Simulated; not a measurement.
The elements of this relaxed trial crystal are hidden behind letters.

```
lattice vectors (Å)
   2.8979    0.0000    0.0000
  -1.4490    2.5097    0.0000
   0.0000    0.0000    7.6161
fractional positions
X 0.0000 0.0000 0.5000
Z 0.6667 0.3333 0.1545
Z 0.3333 0.6667 0.8455
Q 0.6667 0.3333 0.6966
Q 0.0000 0.0000 0.0000
Q 0.3333 0.6667 0.3034
```

Computed with DFT PBE, scalar-relativistic, plane waves, PAW. Settings of the last relaxation (6-atom cell): 420 eV, 12×12×6 k points, Gaussian smearing of 0.10 eV, no spin polarisation.

```
Space group                                : P-3m1 (No. 164)
Conventional cell                          : a = 2.898 Å, c = 7.616 Å
Volume per atom                            : 9.23 Å³
Density                                    : 8.30 g/cm³
Energy over the elements                   : −1.06 eV/atom
Gap on the 12×12×6 mesh of the 6-atom cell : 0 eV (a metal)
```

Energies are uncorrected and count from the elements' standard states at the same level.

**Question.** X is a d-block element of period 6, Z is a p-block element of period 3 and Q is a p-block element of period 2. Which elements are they?

**Answer.** X = Ta, Z = Al, Q = N, so the formula is TaAl2N3. Density times volume gives a mean mass of 8.30 × 9.23/1.6605 = 46.1 u per atom, and this set has 46.2 u. Ta is surrounded by 6 N at 2.25 Å, 6 Ta at 2.90 Å and 6 Al at 3.12 Å; Al has 6 N at 2.02–2.05 Å, 9 Al at 2.89–2.90 Å and 3 Ta at 3.12 Å; N on a site of symmetry 3m has 3 Al at 2.02 Å and 3 Ta at 2.25 Å; 1 more site not described. Other sets within the hints have nearly the same mass, so mass alone doesn't settle it; this one was computed.

Spin–orbit coupling, which can matter for Ta, is left out. A structure relaxed within its symmetry needn't be a true minimum. Another cell of TaAl2N3 relaxed alike, in R3m, lies 91 meV/atom lower, so this cell isn't the stable form at this level.

Wall times with 6 atoms in the input, where recorded: PBE single point (3 runs), 1.9 to 6.6 s each; PBE cell relaxation (3 runs), 20 to 93 s each. They ran on one thread of Arm Neoverse V1. Launch command: `dft run input.yaml --threads 1 --pin off --max-ram 2560MiB --backend cpu --events-out ev --progress --plain --runs-dir out`. Each time covers all that its run computed. The hosts were shared with other jobs. The program was a development build.
